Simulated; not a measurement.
SbRu: the change of energy less free atoms and pressure with volume scale

All results are calculated. Periodic Kohn-Sham DFT of a crystal at fixed atoms, scaled to volume_scale times the given cell; pressure positive in compression, energy less spherical unpolarised free atoms, largest_vzz the field gradient of largest size among the nuclei.

The cell before it is scaled or strained (space group Fm-3m, No. 225):
```
SbRu
1.0
      0.0000     2.6942     2.6942
      2.6942     0.0000     2.6942
      2.6942     2.6942     0.0000
Ru Sb
1 1
Direct
  0.00000 0.00000 0.00000
  0.50000 0.50000 0.50000
```

Settings of every row: method all-electron LAPW; functional PBE; relativity scalar; k mesh 12x12x12; filling fermi-dirac; smearing width 0.08 eV; basis error target 0.5 meV/atom; nucleus gaussian.

Atom start moment: 0 on all atoms.

Limits: no spin-orbit coupling on heavy atoms; the cell comes from a prototype or a list of computed structures and needn't be the stable phase.

| row | volume scale | V (Å³/atom) | energy less free atoms (eV/atom) | pressure (GPa) |
| --- | --- | --- | --- | --- |
| 1 | 0.95 | 18.579 | -6.2565 | 7.844 |
| 2 | 0.975 | 19.068 | -6.2739 | 3.647 |
| 3 | 1 | 19.557 | ? | ? |
| 4 | 1.025 | 20.045 | -6.2746 | -3.096 |
| 5 | 1.05 | 20.534 | -6.2609 | -5.786 |

Question: what energy less free atoms and pressure should row 3 give?

Worked fit of energy less free atoms. Take u = (V_r/V)^(2/3) − 1 with V_r = 19.556 Å³ an atom, which is twice the finite (Eulerian) strain; such expansions in the strain, on which the Birch-Murnaghan equation of state is built, carry the rest volume and the bulk modulus. The shown rows have u = 0.03476, 0.01699, -0.01633, -0.03201. Least squares give energy less free atoms = −6.2794 + 0.0137 × u + 18.53 × u² eV/atom; a straight line predicts inner rows, each left out in turn, worse (root mean square 0.012 against 0.00021 eV/atom). The rows lie off it by 0.0000, -0.0001, 0.0001, 0.0000. Its lowest point lies at u = -0.0004, or V = 19.57 Å³ an atom, and the curvature there gives the bulk modulus at fixed shape and fractions, B = (4/9)(1 + u)² E″(u)/V = 135 GPa. The withheld row has u = -3e-05, so the fit gives −6.2794 + 0.0137 × (-3e-05) + 18.53 × (-3e-05)² = -6.2794 eV/atom.

The calculation gave -6.2794 eV/atom. The fit meets it to the printed digit.

Worked fit of pressure. Take u = (V_r/V)^(2/3) − 1 with V_r = 19.556 Å³ an atom, which is twice the finite (Eulerian) strain; such expansions in the strain, on which the Birch-Murnaghan equation of state is built, carry the rest volume and the bulk modulus. The shown rows have u = 0.03476, 0.01699, -0.01633, -0.03201. Least squares give pressure = 0.0289 + 202.273 × u + 646.87 × u² GPa; a straight line predicts inner rows, each left out in turn, worse (root mean square 0.42 against 0.014 GPa). The rows lie off it by 0.003, -0.005, 0.006, -0.003 (root mean square 0.0044 GPa). The pressure vanishes at u = -0.0001, or V = 19.56 Å³ an atom, and there the bulk modulus at fixed shape and fractions is B = −V dP/dV = (2/3)(1 + u) dP/du = 135 GPa. The withheld row has u = -3e-05, so the fit gives 0.0289 + 202.273 × (-3e-05) + 646.87 × (-3e-05)² = 0.023 GPa.

The calculation gave 0.026 GPa. The fit lies 0.003 GPa (12 % of the value, 0.022 % of the column's range) below it; its largest miss of a shown row is 0.006 GPa.

Timing: 5 timed runs behind this (inputs of 2 atoms) took 28 to 55 s of wall time each (median 31 s), on one thread of Arm Neoverse V1. Launch command: `dft run input.yaml --threads 1 --pin off --max-ram 2048MiB --backend cpu --events-out ev --progress --plain --runs-dir out`. The hosts were shared with other jobs. The program was a development build.
